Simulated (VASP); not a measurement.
## From VASP inputs to the unnamed code: SrSnO$_{3}$ (cubic perovskite)

INCAR

```
LASPH = .TRUE.
NSW = 0
EDIFF = 1E-7
LWAVE = .FALSE.
ENCUT = 520
ISMEAR = -1
ISIF = 2
GGA = PE
LREAL = .FALSE.
SIGMA = 0.02
LCHARG = .FALSE.
NELM = 120
PREC = Accurate
NBANDS = 29
IBRION = -1
```

KPOINTS

```
KPOINTS created by Atomic Simulation Environment
0
Gamma
6 6 6
0 0 0
```

KPOINTS_OPT

```
special points
4
Reciprocal
0.0000000000 0.0000000000 0.0000000000 1
0.0000000000 0.5000000000 0.0000000000 1
0.5000000000 0.5000000000 0.0000000000 1
0.5000000000 0.5000000000 0.5000000000 1
```

POSCAR

```
Sr Sn O
 1.0000000000000000
     4.0599181135998306   -0.0000000000000000    0.0000000000000000
    -0.0000000000000000    4.0599181135998306    0.0000000000000000
     0.0000000000000000   -0.0000000000000000    4.0599181135998306
 Sr  Sn  O
   1   1   3
Cartesian
  0.0000000000000000  0.0000000000000000 -0.0000000000000000
  2.0299590567999153  2.0299590567999153  2.0299590567999153
  2.0299590567999153  2.0299590567999153  0.0000000000000000
  2.0299590567999153 -0.0000000000000000  2.0299590567999153
  0.0000000000000000  2.0299590567999153  2.0299590567999153
```

VASP ran with the recommended PBE PAW datasets (42 valence electrons in the cell).

**Question.** Write an unnamed-code input for this cell and level of theory.

**Answer.** 

```yaml
crystal:
  lattice:
    - [4.0599181136, 0.0, 0.0]
    - [0.0, 4.0599181136, 0.0]
    - [0.0, 0.0, 4.0599181136]
  atoms:
    - { symbol: Sr, position: [0.0, 0.0, 0.0] }
    - { symbol: Sn, position: [0.5, 0.5, 0.5] }
    - { symbol: O, position: [0.5, 0.5, 0.0] }
    - { symbol: O, position: [0.5, 0.0, 0.5] }
    - { symbol: O, position: [0.0, 0.5, 0.5] }
kpoints:
  mp_grid: { grid: [6, 6, 6] }
  band_path:
    path:
      - [[0.0, 0.0, 0.0], [0.0, 0.5, 0.0], [0.5, 0.5, 0.0], [0.0, 0.0, 0.0], [0.5, 0.5, 0.5], [0.0, 0.5, 0.0]]
      - [[0.5, 0.5, 0.0], [0.5, 0.5, 0.5]]
    npoints: 10
hamiltonian:
  xc: pbe
scf:
  occupations: { method: fermi_dirac, width: 0.02 }
  n_extra_bands: 5
output:
  forces: true
  stress: true
  eigenvalues: true
```

Other inputs would serve too.

```csv
,VASP,unnamed code
gap between bands v and c,1.44 eV,1.46 eV
least direct gap,2.28 eV,2.29 eV
pressure,5.9 GPa,5.3 GPa
```

Datasets and cutoffs are each program's own. VASP's cell holds 42 valence electrons and the unnamed code's 42. The unnamed code's stress includes a Pulay correction; VASP's doesn't. The unnamed code solved a whole band path, VASP its corner points and band edges.

Time and hardware: the PBE single point behind this (5 atoms in its input) took 39 s (wall time) on one MPI rank of Intel Xeon Platinum 8488C. Launch command: `mpirun -np 1 vasp_std`. The host was shared, so the time is rough.
